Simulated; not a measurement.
This is a relaxation of cell and atoms with a PAW code on a 12-atom cell of Zr₃SiO₈ built on tetragonal HfO2 (relaxed group Pmm2); the level of theory is PBEsol. It starts from the PBE minimum.

```yaml
crystal:
  lattice:
    - [3.4673738434, 0.0, 0.0]
    - [0.0, 7.1438547984, 0.0]
    - [0.0, 0.0, 5.4649822565]
  atoms:
    - { symbol: Zr, position: [0.5, 0.2571922454, 0.4902931496] }
    - { symbol: Si, position: [0.0, 0.0, 0.0249871103] }
    - { symbol: O, position: [0.5, 0.0, 0.3910583937] }
    - { symbol: O, position: [0.0, 0.2156524252, 0.1577948407] }
    - { symbol: O, position: [0.0, 0.2653239671, 0.6768001105] }
    - { symbol: O, position: [0.5, 0.0, 0.9011729939] }
    - { symbol: Zr, position: [0.5, 0.7428077546, 0.4902931496] }
    - { symbol: Zr, position: [0.0, 0.5, -0.0245467062] }
    - { symbol: O, position: [0.5, 0.5, 0.2697654543] }
    - { symbol: O, position: [0.0, 0.7843475748, 0.1577948407] }
    - { symbol: O, position: [0.0, 0.7346760329, 0.6768001105] }
    - { symbol: O, position: [0.5, 0.5, 0.7877865524] }
kpoints:
  mp_grid: { grid: [6, 4, 4] }
hamiltonian:
  xc: pbesol
scf:
  occupations: { method: fermi_dirac, width: 0.02 }
relax:
  f_tol: 0.005
  cell: {}
```

Of the 17 recorded frames of the trajectory, 13 are shown, each with fractional positions and then forces in eV/Å along x, y and z. The last, and any step after a large change of cell, is solved on a basis re-selected at its cell; pressure is positive in compression.

Step 1: energy 0.0 meV/atom from step 1, largest force component 0.082 eV/Å, pressure -6.24 GPa; a = 3.467 Å, b = 7.144 Å, c = 5.465 Å, α = 90.00°, β = 90.00°, γ = 90.00°
```
Zr 0.5000 0.2572 0.4903     0.000   0.018   0.021
Si 0.0000 0.0000 0.0250     0.000   0.000  -0.002
O  0.5000 0.0000 0.3911     0.000   0.000   0.017
O  0.0000 0.2157 0.1578     0.000   0.050   0.015
O  0.0000 0.2653 0.6768     0.000   0.068  -0.046
O  0.5000 0.0000 0.9012     0.000   0.000   0.052
Zr 0.5000 0.7428 0.4903     0.000  -0.018   0.021
Zr 0.0000 0.5000 0.9755     0.000   0.000  -0.082
O  0.5000 0.5000 0.2698     0.000   0.000   0.017
O  0.0000 0.7843 0.1578     0.000  -0.050   0.015
O  0.0000 0.7347 0.6768     0.000  -0.068  -0.046
O  0.5000 0.5000 0.7878     0.000   0.000   0.020
```

Step 2: energy -9.6 meV/atom from step 1, largest force component 0.287 eV/Å, pressure +1.62 GPa; a = 3.439 Å, b = 7.077 Å, c = 5.329 Å, α = 90.00°, β = 90.00°, γ = 90.00°
```
Zr 0.5000 0.2573 0.4904     0.000  -0.009   0.086
Si 0.0000 0.0000 0.0239     0.000   0.000  -0.132
O  0.5000 0.0000 0.3871     0.000   0.000  -0.259
O  0.0000 0.2170 0.1606     0.000  -0.024   0.088
O  0.0000 0.2644 0.6806     0.000  -0.033   0.135
O  0.5000 0.0000 0.8948     0.000   0.000   0.097
Zr 0.5000 0.7427 0.4904     0.000   0.009   0.086
Zr 0.0000 0.5000 0.9772     0.000   0.000  -0.039
O  0.5000 0.5000 0.2677     0.000   0.000   0.004
O  0.0000 0.7830 0.1606     0.000   0.024   0.088
O  0.0000 0.7356 0.6806     0.000   0.033   0.135
O  0.5000 0.5000 0.7861     0.000   0.000  -0.287
```

Step 3: energy -10.3 meV/atom from step 1, largest force component 0.105 eV/Å, pressure +0.39 GPa; a = 3.434 Å, b = 7.070 Å, c = 5.371 Å, α = 90.00°, β = 90.00°, γ = 90.00°
```
Zr 0.5000 0.2569 0.4907     0.000   0.065  -0.019
Si 0.0000 0.0000 0.0251     0.000   0.000  -0.103
O  0.5000 0.0000 0.3838     0.000   0.000  -0.053
O  0.0000 0.2171 0.1613     0.000   0.028   0.027
O  0.0000 0.2631 0.6816     0.000  -0.045   0.072
O  0.5000 0.0000 0.8973     0.000   0.000  -0.007
Zr 0.5000 0.7431 0.4907     0.000  -0.065  -0.019
Zr 0.0000 0.5000 0.9753     0.000   0.000   0.105
O  0.5000 0.5000 0.2681     0.000   0.000  -0.031
O  0.0000 0.7829 0.1613     0.000  -0.028   0.027
O  0.0000 0.7369 0.6816     0.000   0.045   0.072
O  0.5000 0.5000 0.7832     0.000   0.000  -0.071
```

Step 4: energy -10.5 meV/atom from step 1, largest force component 0.081 eV/Å, pressure +0.03 GPa; a = 3.437 Å, b = 7.078 Å, c = 5.360 Å, α = 90.00°, β = 90.00°, γ = 90.00°
```
Zr 0.5000 0.2566 0.4910     0.000   0.005  -0.015
Si 0.0000 0.0000 0.0242     0.000   0.000  -0.081
O  0.5000 0.0000 0.3829     0.000   0.000  -0.010
O  0.0000 0.2169 0.1612     0.000   0.059   0.049
O  0.0000 0.2623 0.6825     0.000  -0.021   0.033
O  0.5000 0.0000 0.8965     0.000   0.000  -0.022
Zr 0.5000 0.7434 0.4910     0.000  -0.005  -0.015
Zr 0.0000 0.5000 0.9758     0.000   0.000   0.068
O  0.5000 0.5000 0.2684     0.000   0.000  -0.040
O  0.0000 0.7831 0.1612     0.000  -0.059   0.049
O  0.0000 0.7377 0.6825     0.000   0.021   0.033
O  0.5000 0.5000 0.7828     0.000   0.000  -0.048
```

Question: Estimate where the relaxation ends.

Answer: The middle of the trajectory is left out here.
Step 5: energy -10.7 meV/atom from step 1, largest force component 0.047 eV/Å, pressure -0.09 GPa; a = 3.438 Å, b = 7.077 Å, c = 5.350 Å, α = 90.00°, β = 90.00°, γ = 90.00°
```
Zr 0.5000 0.2564 0.4912     0.000  -0.017  -0.015
Si 0.0000 0.0000 0.0232     0.000   0.000  -0.026
O  0.5000 0.0000 0.3815     0.000   0.000   0.014
O  0.0000 0.2172 0.1619     0.000  -0.002   0.016
O  0.0000 0.2613 0.6838     0.000  -0.015   0.005
O  0.5000 0.0000 0.8954     0.000   0.000  -0.009
Zr 0.5000 0.7436 0.4912     0.000   0.017  -0.015
Zr 0.0000 0.5000 0.9761     0.000   0.000   0.047
O  0.5000 0.5000 0.2681     0.000   0.000  -0.015
O  0.0000 0.7828 0.1619     0.000   0.002   0.016
O  0.0000 0.7387 0.6838     0.000   0.015   0.005
O  0.5000 0.5000 0.7819     0.000   0.000  -0.023
```

Step 6: energy -10.8 meV/atom from step 1, largest force component 0.042 eV/Å, pressure -0.03 GPa; a = 3.438 Å, b = 7.070 Å, c = 5.347 Å, α = 90.00°, β = 90.00°, γ = 90.00°
```
Zr 0.5000 0.2563 0.4914     0.000  -0.037   0.009
Si 0.0000 0.0000 0.0225     0.000   0.000  -0.042
O  0.5000 0.0000 0.3806     0.000   0.000   0.026
O  0.0000 0.2171 0.1623     0.000   0.014   0.010
O  0.0000 0.2605 0.6845     0.000  -0.003  -0.015
O  0.5000 0.0000 0.8947     0.000   0.000   0.004
Zr 0.5000 0.7437 0.4914     0.000   0.037   0.009
Zr 0.0000 0.5000 0.9765     0.000   0.000   0.005
O  0.5000 0.5000 0.2678     0.000   0.000   0.001
O  0.0000 0.7829 0.1623     0.000  -0.014   0.010
O  0.0000 0.7395 0.6845     0.000   0.003  -0.015
O  0.5000 0.5000 0.7815     0.000   0.000   0.000
```

Step 11: energy -11.0 meV/atom from step 1, largest force component 0.002 eV/Å, pressure 0.00 GPa; a = 3.451 Å, b = 7.034 Å, c = 5.348 Å, α = 90.00°, β = 90.00°, γ = 90.00°
```
Zr 0.5000 0.2554 0.4939     0.000   0.000   0.001
Si 0.0000 0.0000 0.0175     0.000   0.000  -0.002
O  0.5000 0.0000 0.3770     0.000   0.000  -0.002
O  0.0000 0.2168 0.1611     0.000   0.001   0.001
O  0.0000 0.2589 0.6851     0.000   0.000   0.000
O  0.5000 0.0000 0.8899     0.000   0.000   0.001
Zr 0.5000 0.7446 0.4939     0.000   0.000   0.001
Zr 0.0000 0.5000 0.9792     0.000   0.000  -0.001
O  0.5000 0.5000 0.2711     0.000   0.000  -0.001
O  0.0000 0.7832 0.1611     0.000  -0.001   0.001
O  0.0000 0.7411 0.6851     0.000   0.000   0.000
O  0.5000 0.5000 0.7850     0.000   0.000   0.001
```

Step 12: energy -9.2 meV/atom from step 1, largest force component 0.003 eV/Å, pressure -0.30 GPa; a = 3.451 Å, b = 7.034 Å, c = 5.348 Å, α = 90.00°, β = 90.00°, γ = 90.00°
```
Zr 0.5000 0.2554 0.4939     0.000   0.001   0.001
Si 0.0000 0.0000 0.0175     0.000   0.000  -0.002
O  0.5000 0.0000 0.3770     0.000   0.000  -0.002
O  0.0000 0.2168 0.1611     0.000   0.001   0.001
O  0.0000 0.2589 0.6851     0.000   0.001   0.001
O  0.5000 0.0000 0.8899     0.000   0.000   0.001
Zr 0.5000 0.7446 0.4939     0.000  -0.001   0.001
Zr 0.0000 0.5000 0.9792     0.000   0.000   0.000
O  0.5000 0.5000 0.2711     0.000   0.000  -0.003
O  0.0000 0.7832 0.1611     0.000  -0.001   0.001
O  0.0000 0.7411 0.6851     0.000  -0.001   0.001
O  0.5000 0.5000 0.7850     0.000   0.000  -0.001
```

Step 13: energy -9.4 meV/atom from step 1, largest force component 0.023 eV/Å, pressure +0.07 GPa; a = 3.456 Å, b = 7.017 Å, c = 5.334 Å, α = 90.00°, β = 90.00°, γ = 90.00°
```
Zr 0.5000 0.2549 0.4952     0.000   0.003  -0.023
Si 0.0000 0.0000 0.0156     0.000   0.000   0.017
O  0.5000 0.0000 0.3744     0.000   0.000   0.008
O  0.0000 0.2168 0.1612     0.000  -0.015  -0.003
O  0.0000 0.2582 0.6861     0.000  -0.011   0.002
O  0.5000 0.0000 0.8873     0.000   0.000  -0.007
Zr 0.5000 0.7451 0.4952     0.000  -0.003  -0.023
Zr 0.0000 0.5000 0.9801     0.000   0.000   0.010
O  0.5000 0.5000 0.2720     0.000   0.000   0.017
O  0.0000 0.7832 0.1612     0.000   0.015  -0.003
O  0.0000 0.7418 0.6861     0.000   0.011   0.002
O  0.5000 0.5000 0.7857     0.000   0.000   0.004
```

Step 14: energy -9.3 meV/atom from step 1, largest force component 0.013 eV/Å, pressure -0.04 GPa; a = 3.457 Å, b = 7.012 Å, c = 5.340 Å, α = 90.00°, β = 90.00°, γ = 90.00°
```
Zr 0.5000 0.2548 0.4953     0.000  -0.013  -0.005
Si 0.0000 0.0000 0.0146     0.000   0.000   0.007
O  0.5000 0.0000 0.3743     0.000   0.000   0.003
O  0.0000 0.2166 0.1609     0.000   0.010  -0.004
O  0.0000 0.2576 0.6862     0.000   0.005  -0.001
O  0.5000 0.0000 0.8868     0.000   0.000   0.002
Zr 0.5000 0.7452 0.4953     0.000   0.013  -0.005
Zr 0.0000 0.5000 0.9806     0.000   0.000   0.005
O  0.5000 0.5000 0.2725     0.000   0.000   0.003
O  0.0000 0.7834 0.1609     0.000  -0.010  -0.004
O  0.0000 0.7424 0.6862     0.000  -0.005  -0.001
O  0.5000 0.5000 0.7863     0.000   0.000   0.000
```

Step 15: energy -9.4 meV/atom from step 1, largest force component 0.019 eV/Å, pressure +0.02 GPa; a = 3.457 Å, b = 7.011 Å, c = 5.340 Å, α = 90.00°, β = 90.00°, γ = 90.00°
```
Zr 0.5000 0.2547 0.4953     0.000   0.019   0.007
Si 0.0000 0.0000 0.0149     0.000   0.000   0.001
O  0.5000 0.0000 0.3741     0.000   0.000  -0.008
O  0.0000 0.2168 0.1609     0.000  -0.006  -0.002
O  0.0000 0.2577 0.6860     0.000  -0.005  -0.001
O  0.5000 0.0000 0.8869     0.000   0.000   0.000
Zr 0.5000 0.7453 0.4953     0.000  -0.019   0.007
Zr 0.0000 0.5000 0.9806     0.000   0.000  -0.004
O  0.5000 0.5000 0.2727     0.000   0.000  -0.002
O  0.0000 0.7832 0.1609     0.000   0.006  -0.002
O  0.0000 0.7423 0.6860     0.000   0.005  -0.001
O  0.5000 0.5000 0.7864     0.000   0.000   0.004
```

Step 16: energy -9.3 meV/atom from step 1, largest force component 0.002 eV/Å, pressure +0.01 GPa; a = 3.457 Å, b = 7.012 Å, c = 5.340 Å, α = 90.00°, β = 90.00°, γ = 90.00°
```
Zr 0.5000 0.2548 0.4953     0.000   0.000   0.000
Si 0.0000 0.0000 0.0150     0.000   0.000  -0.001
O  0.5000 0.0000 0.3742     0.000   0.000   0.001
O  0.0000 0.2167 0.1609     0.000   0.002   0.001
O  0.0000 0.2578 0.6860     0.000   0.000   0.000
O  0.5000 0.0000 0.8870     0.000   0.000  -0.002
Zr 0.5000 0.7452 0.4953     0.000   0.000   0.000
Zr 0.0000 0.5000 0.9805     0.000   0.000   0.000
O  0.5000 0.5000 0.2726     0.000   0.000   0.000
O  0.0000 0.7833 0.1609     0.000  -0.002   0.001
O  0.0000 0.7422 0.6860     0.000   0.000   0.000
O  0.5000 0.5000 0.7863     0.000   0.000   0.000
```

Step 17: energy -9.2 meV/atom from step 1, largest force component 0.002 eV/Å, pressure 0.00 GPa; a = 3.457 Å, b = 7.012 Å, c = 5.340 Å, α = 90.00°, β = 90.00°, γ = 90.00°
```
Zr 0.5000 0.2548 0.4953     0.000   0.000   0.000
Si 0.0000 0.0000 0.0150     0.000   0.000  -0.001
O  0.5000 0.0000 0.3742     0.000   0.000   0.001
O  0.0000 0.2167 0.1609     0.000   0.002   0.001
O  0.0000 0.2578 0.6860     0.000   0.000   0.000
O  0.5000 0.0000 0.8870     0.000   0.000  -0.002
Zr 0.5000 0.7452 0.4953     0.000   0.000   0.000
Zr 0.0000 0.5000 0.9805     0.000   0.000   0.000
O  0.5000 0.5000 0.2726     0.000   0.000   0.000
O  0.0000 0.7833 0.1609     0.000  -0.002   0.001
O  0.0000 0.7422 0.6860     0.000   0.000   0.000
O  0.5000 0.5000 0.7863     0.000   0.000   0.000
```

In 15 steps the volume changed by -4.4 %; between the first SCF and the last, each on a basis chosen for its cell, the energy fell by 9.2 meV an atom. At the end: the symmetry is Pmm2 (No. 25, orthorhombic); a = 3.457 Å, b = 7.012 Å, c = 5.340 Å in the conventional setting, 10.79 Å³ an atom. Around Zr lie 7 O at 1.90–2.50 Å; around Si lie 4 O at 1.71–1.86 Å; around O lie 2 Zr at 1.90 Å; around O lie 1 Si at 1.71 Å and 3 Zr at 2.21–2.50 Å; around O lie 3 Zr at 2.01–2.32 Å; around O lie 2 Si at 1.86 Å; around Zr lie 8 O at 2.02–2.33 Å; around O lie 4 Zr at 2.09–2.33 Å (further sites aren't listed).

Wall time 38 s on 1 × NVIDIA H100 80GB HBM3 with 2 threads of AMD EPYC 7R13 Processor (Zen 3) (shared host), load about 1.6 per core; peak host memory 1.3 GiB.

These are computed values for a spin-unpolarised cell that may be hypothetical; none is a measurement.
